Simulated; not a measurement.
**Structure optimisation: rhodium, simple cubic**

Method: DFT, r2SCAN, plane waves (500 eV) with PAW, scalar-relativistic. (PAW data from PBE, frozen cores regenerated.)

k-point mesh 13×13×13, Fermi-Dirac smearing 0.1 eV, no spin polarisation. Cell and atoms relax.

Starting structure:

```
CELL_PARAMETERS angstrom
2.45806 0.00000 0.00000
0.00000 2.45806 0.00000
0.00000 0.00000 2.45806
ATOMIC_POSITIONS crystal
Rh 0.00000 0.00000 0.00000
```

**Question.** What cell does the relaxation end in?

**Answer.** Pm-3m with a = 2.514 Å; 15.89 Å³ per atom against 14.85 at the start (7.0 %).

**Question.** How much energy does the relaxation gain?

**Answer.** 48.7 meV per atom.

Path of the relaxation (the plane waves are chosen anew near the end, which can shift the energy a little):

| step | E − E(final) (meV/atom) | V (Å³/atom) | P (GPa) | max force (eV/Å) |
| --- | --- | --- | --- | --- |
| 0 | 48.67 | 14.852 | 16.08 | 0.000 |
| 1 | 5.27 | 16.247 | -4.25 | 0.000 |
| 2 | 0.41 | 15.935 | -0.58 | 0.000 |
| 3 | 0.31 | 15.886 | 0.03 | 0.000 |
| 4 | 0.00 | 15.886 | 0.04 | 0.000 |

Timing: the r2SCAN relaxation behind this took 17 s (wall time) on one thread of Intel Xeon Platinum 8259CL (Skylake/Cascade Lake). Launch command: `dft run input.yaml --threads 1 --pin off --max-ram 3584MiB --backend cpu --events-out ev --progress --plain --runs-dir out`. The host was shared, and the program was a development build.
